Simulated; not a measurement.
# Is this TlI structure stable?

The structure comes from a generated guess, relaxed at this level; another structure or a mixture of phases may lie lower.

All numbers below come from DFT PBE, scalar-relativistic, plane waves, PAW. Cutoff 420 eV, Γ-centred 6×6×6 mesh (2-atom cell), Gaussian smearing of 0.02 eV, no spin polarisation.

Space group P-6m2 (No. 187). a = 4.829 Å, b = 4.829 Å, c = 4.479 Å, α = 90.00°, β = 90.00°, γ = 120.00°
| atom | site | symmetry | x | y | z |
| --- | --- | --- | --- | --- | --- |
| Tl | 1f | -6m2 | 0.6667 | 0.3333 | 0.5000 |
| I | 1c | -6m2 | 0.3333 | 0.6667 | 0.0000 |

The zero of energy is the elements' standard structures at the same level; no fitted shifts are applied.

Question: These tests were run: energy against the elements; random kick, then relaxation without symmetry; phonons on a 2×2×2 q mesh. What do they show?

Answer:

| test | result |
| --- | --- |
| energy against the elements | −0.652 eV/atom |
| random kick, then relaxation without symmetry | returns |
| phonons on a 2×2×2 q mesh | no imaginary mode on the mesh |

It fails none of these tests. Other phases of the system weren't compared here, so this isn't yet thermodynamic stability.

Spin–orbit coupling, which can matter for I and Tl, is left out. The reference form of I is held partly by dispersion forces, which this level lacks. The kick test ran on a coarse mesh. The run for the phonons used a 6×6×6 k mesh.

Wall time of the runs, where recorded: PBE single point (2 atoms), 3 s; PBE phonon run, 3.4 min; PBE cell relaxation (2 runs, 2 atoms), 9 s to 8.4 min each. They ran on one thread of Arm Neoverse V2. Launch command: `dft run input.yaml --threads 1 --pin off --max-ram 2048MiB --backend cpu --events-out ev --progress --plain --runs-dir out`. This isn't a like-for-like benchmark. The hosts were shared with other jobs. The program was a development build.
